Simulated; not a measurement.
Theory: DFT PBE, scalar-relativistic, plane waves, PAW. Settings: cutoff 420 eV, Γ-centred meshes spaced at most about 0.3 Å⁻¹ (2π included), Gaussian smearing. No spin polarisation.

Temperature and zero-point effects are left out.

Two relaxed structures of BeCd2Te3:

A. Space group Cmc2_1 (No. 36), orthorhombic, a = 13.309 Å, b = 7.697 Å, c = 7.249 Å. Be has 4 Te at 2.46–2.51 Å; Cd has 4 Te at 2.86–2.87 Å; Te on a site of symmetry 1 is surrounded by 1 Be at 2.46 Å and 3 Cd at 2.86–2.87 Å; Te on a site of symmetry m has 2 Be at 2.47–2.51 Å and 2 Cd at 2.86 Å.

B. Space group P3m1 (No. 156), trigonal, a = 4.444 Å, c = 11.070 Å. Around Be lie 1 Te at 2.43 Å and 3 Te at 2.66 Å; around Cd on its first site lie 4 Te at 2.81–2.82 Å; Cd on its second site has 4 Te at 2.81–2.84 Å; Te on its first site is surrounded by 1 Be at 2.43 Å and 3 Cd at 2.81 Å; Te on its second site is surrounded by 3 Be at 2.66 Å and 1 Cd at 2.84 Å; 1 more site not described.

Question: Which is lower in energy, and by how much?

Answer: A is lower, by 68 meV/atom. A has Be and Cd ordered on wurtzite sites, space group Cmc2_1 (No. 36), 30.9 Å³/atom and a gap of 1.31 eV on its mesh; B has Be and Cd ordered on zinc blende sites, space group P3m1 (No. 156), 31.6 Å³/atom and a gap of 1.03 eV. Counting Te atoms around Be and Cd (those within 1.25 times the shortest such distance or 1.15 times the sum of covalent radii, 1.27 where that leaves under three; a plus sign parts nearer from farther groups), A has Be 4, Cd 4 and B has Be 1+3, Cd 4. Both come from invented guesses.

These runs have no spin–orbit coupling, which can matter for Te. Kohn–Sham gaps at this level usually fall short of measured ones. The missing spin–orbit coupling can work the other way here. Cells relaxed within their symmetry can be saddle points.
